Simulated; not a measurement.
# Se started on a C site in zincblende SiC, 64 atoms, charge 0

Method: DFT, PBEsol, PAW, plane waves.

Command:

```sh
dft run in.yaml --threads 7 --pin off --max-ram 13300MiB --runs-dir r --events-out ev --progress --plain
```

The input less its lattice and atoms:

```yaml
crystal:
  symmetry: { detect: false }
kpoints:
  mp_grid: { grid: [1, 1, 1], shift: [0.25, 0.25, 0.25] }
hamiltonian:
  xc: pbesol
scf:
  occupations: { method: fermi_dirac, width: 0.01 }
relax:
  f_tol: 0.03
  max_steps: 80
  escape_saddle: false
  adjacent_minimum: "off"
output:
  forces: true
  eigenvalues: true
  populations: true
```

Start:

```xyz
64
Lattice="8.7137 0.0000 0.0000 0.0000 8.7137 0.0000 0.0000 0.0000 8.7137" Properties=species:S:1:pos:R:3 pbc="T T T"
Si    0.0141    0.0392    0.0225
Si    8.6998    8.7041    4.3559
Si    0.0165    4.3403    8.6931
Si    0.0006    4.3157    4.3424
Si    4.3501    8.7066    8.6551
Si    4.3479    0.0157    4.3972
Si    4.3459    4.3498    0.0497
Si    4.3584    4.3608    4.3543
Si    2.1606    2.1382    0.0088
Si    2.2093    2.1849    4.3506
Si    2.1520    6.5514    8.6905
Si    2.2039    6.5058    4.3698
Si    6.5519    2.2205    0.0089
Si    6.5387    2.2055    4.3694
Si    6.5050    6.5213    8.6736
Si    6.5694    6.5386    4.3402
Si    2.1527    0.0122    2.1808
Si    2.1559    8.7062    6.5119
Si    2.1968    4.3497    2.1498
Si    2.1752    4.3411    6.5376
Si    6.4969    0.0411    2.1708
Si    6.5316    8.7118    6.5137
Si    6.5200    4.3455    2.1732
Si    6.5493    4.3612    6.5215
Si    0.0024    2.1873    2.1999
Si    8.6949    2.1767    6.5103
Si    0.0210    6.5474    2.2194
Si    8.6978    6.5198    6.5429
Si    4.3578    2.1646    2.2118
Si    4.3538    2.1829    6.5324
Si    4.4156    6.5427    2.1631
Si    4.3576    6.5329    6.5486
C     1.1109    1.1090    1.0863
C     1.1123    1.0930    5.4594
C     1.1080    5.4516    1.0773
C     1.0733    5.4475    5.4007
C     5.4559    1.1124    1.0880
C     5.4167    1.1129    5.4663
C     5.4585    5.4345    1.0742
C     3.2399    3.2876    1.0982
C     3.2783    3.2627    5.4721
C     3.2718    7.6318    1.0727
C     3.2534    7.6250    5.4576
C     7.6233    3.2672    1.0947
C     7.5820    3.2603    5.4156
C     7.6245    7.6327    1.1064
C     7.6288    7.6054    5.4617
C     3.2951    1.0555    3.2961
C     3.2516    1.0596    7.6322
C     3.2791    5.4499    3.2630
C     3.2785    5.4359    7.6108
C     7.6449    1.0445    3.2566
C     7.6374    1.0735    7.6651
C     7.5928    5.4514    3.2652
C     7.6237    5.4256    7.6079
C     1.0781    3.2954    3.2764
C     1.0825    3.2803    7.6025
C     1.0870    7.6235    3.2641
C     1.0895    7.5957    7.6025
C     5.4454    3.2684    3.3032
C     5.4332    3.2827    7.6348
C     5.4395    7.6540    3.2902
C     5.4522    7.6322    7.6272
Se    5.4240    5.4470    5.4515
```

Steps:

```json
{"step": "start", "energy less the first (eV)": "0.000", "largest force component (eV/Å)": "8.394"}
{"step": "1", "energy less the first (eV)": "-6.919", "largest force component (eV/Å)": "3.548"}
{"step": "2", "energy less the first (eV)": "-8.912", "largest force component (eV/Å)": "0.883"}
{"step": "3", "energy less the first (eV)": "-9.386", "largest force component (eV/Å)": "0.203"}
{"step": "4", "energy less the first (eV)": "-9.409", "largest force component (eV/Å)": "0.071"}
{"step": "5", "energy less the first (eV)": "-9.410", "largest force component (eV/Å)": "0.021"}
```

A structure on the way, about -8.91 eV from the start:

```xyz
64
Lattice="8.7137 0.0000 0.0000 0.0000 8.7137 0.0000 0.0000 0.0000 8.7137" Properties=species:S:1:pos:R:3 pbc="T T T"
Si    8.6944    8.6924    8.6942
Si    8.7116    8.7099    4.3250
Si    8.7109    4.3229    8.7072
Si    8.7050    4.3218    4.3235
Si    4.3217    8.7086    8.7035
Si    4.3275    8.7108    4.3393
Si    4.3271    4.3308    0.0008
Si    4.1378    4.1456    4.1430
Si    2.1930    2.1896    8.6951
Si    2.1830    2.1803    4.3271
Si    2.1783    6.5596    8.7046
Si    2.1861    6.5571    4.3305
Si    6.5663    2.1816    0.0016
Si    6.5638    2.1924    4.3308
Si    6.5577    6.5600    8.7003
Si    6.7540    6.7558    4.1337
Si    2.1948    8.6921    2.1948
Si    2.1743    8.7061    6.5569
Si    2.1802    4.3268    2.1710
Si    2.1837    4.3273    6.5585
Si    6.5513    0.0053    2.1756
Si    6.5602    8.7062    6.5595
Si    6.5553    4.3319    2.1819
Si    6.7559    4.1310    6.7533
Si    8.6849    2.2007    2.2071
Si    8.7089    2.1763    6.5590
Si    8.7114    6.5646    2.1827
Si    8.7024    6.5586    6.5605
Si    4.3223    2.1781    2.1871
Si    4.3261    2.1827    6.5640
Si    4.3340    6.5620    2.1822
Si    4.1403    6.7469    6.7474
C     1.0939    1.0936    1.0895
C     1.0938    1.0917    5.4509
C     1.0917    5.4506    1.0876
C     1.0839    5.4475    5.4363
C     5.4495    1.0964    1.0919
C     5.4427    1.0994    5.4531
C     5.4474    5.4480    1.0874
C     3.2646    3.2705    1.0920
C     3.2458    3.2420    5.4722
C     3.2681    7.6250    1.0856
C     3.2393    7.6504    5.4297
C     7.6240    3.2699    1.0905
C     7.6466    3.2420    5.4228
C     7.6229    7.6274    1.0963
C     7.6491    7.6484    5.4700
C     3.2707    1.0859    3.2741
C     3.2632    1.0836    7.6275
C     3.2425    5.4673    3.2417
C     3.2469    5.4246    7.6475
C     7.6264    1.0813    3.2700
C     7.6306    1.0899    7.6331
C     7.6456    5.4277    3.2451
C     7.6487    5.4649    7.6462
C     1.0918    3.2699    3.2691
C     1.0871    3.2696    7.6229
C     1.0885    7.6245    3.2667
C     1.0917    7.6202    7.6217
C     5.4662    3.2460    3.2506
C     5.4277    3.2443    7.6553
C     5.4250    7.6580    3.2488
C     5.4675    7.6529    7.6501
Se    5.4560    5.4423    5.4496
```

End:

```xyz
64
Lattice="8.7137 0.0000 0.0000 0.0000 8.7137 0.0000 0.0000 0.0000 8.7137" Properties=species:S:1:pos:R:3 pbc="T T T"
Si    8.7071    8.7076    8.7079
Si    0.0164    0.0171    4.3408
Si    0.0162    4.3404    0.0173
Si    0.0062    4.3484    4.3485
Si    4.3399    0.0170    0.0174
Si    4.3476    0.0071    4.3485
Si    4.3475    4.3483    0.0073
Si    4.1390    4.1399    4.1403
Si    2.1799    2.1806    8.7068
Si    2.1567    2.1574    4.3407
Si    2.1591    6.5461    0.0147
Si    2.1692    6.5414    4.3468
Si    6.5456    2.1597    0.0147
Si    6.5407    2.1701    4.3467
Si    6.5418    6.5425    0.0044
Si    6.7641    6.7653    4.1232
Si    2.1800    8.7065    2.1809
Si    2.1591    0.0143    6.5465
Si    2.1567    4.3404    2.1579
Si    2.1693    4.3466    6.5416
Si    6.5455    0.0143    2.1600
Si    6.5417    0.0040    6.5429
Si    6.5405    4.3465    2.1705
Si    6.7638    4.1229    6.7653
Si    8.7056    2.1808    2.1811
Si    0.0137    2.1598    6.5467
Si    0.0137    6.5463    2.1598
Si    0.0033    6.5424    6.5427
Si    4.3397    2.1576    2.1576
Si    4.3457    2.1698    6.5417
Si    4.3456    6.5412    2.1702
Si    4.1243    6.7628    6.7629
C     1.0891    1.0898    1.0902
C     1.0893    1.0898    5.4482
C     1.0893    5.4479    1.0901
C     1.0892    5.4473    5.4477
C     5.4473    1.0897    1.0902
C     5.4466    1.0898    5.4477
C     5.4466    5.4474    1.0903
C     3.2652    3.2658    1.0883
C     3.2327    3.2335    5.4568
C     3.2644    7.6274    1.0946
C     3.2327    7.6627    5.4354
C     7.6266    3.2652    1.0948
C     7.6623    3.2333    5.4352
C     7.6277    7.6284    1.0879
C     7.6599    7.6606    5.4600
C     3.2651    1.0881    3.2661
C     3.2645    1.0943    7.6278
C     3.2328    5.4565    3.2339
C     3.2326    5.4353    7.6632
C     7.6266    1.0944    3.2656
C     7.6277    1.0877    7.6287
C     7.6624    5.4349    3.2335
C     7.6598    5.4597    7.6609
C     1.0874    3.2657    3.2662
C     1.0938    3.2651    7.6277
C     1.0938    7.6274    3.2656
C     1.0871    7.6284    7.6287
C     5.4557    3.2335    3.2338
C     5.4339    3.2332    7.6634
C     5.4340    7.6629    3.2335
C     5.4584    7.6604    7.6607
Se    5.4519    5.4514    5.4519
```

Self-consistency was reached.

Time: 21 s of wall time on 7 threads of a Neoverse-V2 processor, on a host shared with other runs; peak host memory 1.2 GiB.

Problem. How much energy did the relaxation gain, and which atom moved most?

Solution. 9.41 eV in 5 steps, from a start with small random displacements; atom 24 (Si) moved 0.40 Å, the median atom 0.04 Å (drift of the whole cell removed).

The one k point has no symmetry partners, which can distort the end along one axis.
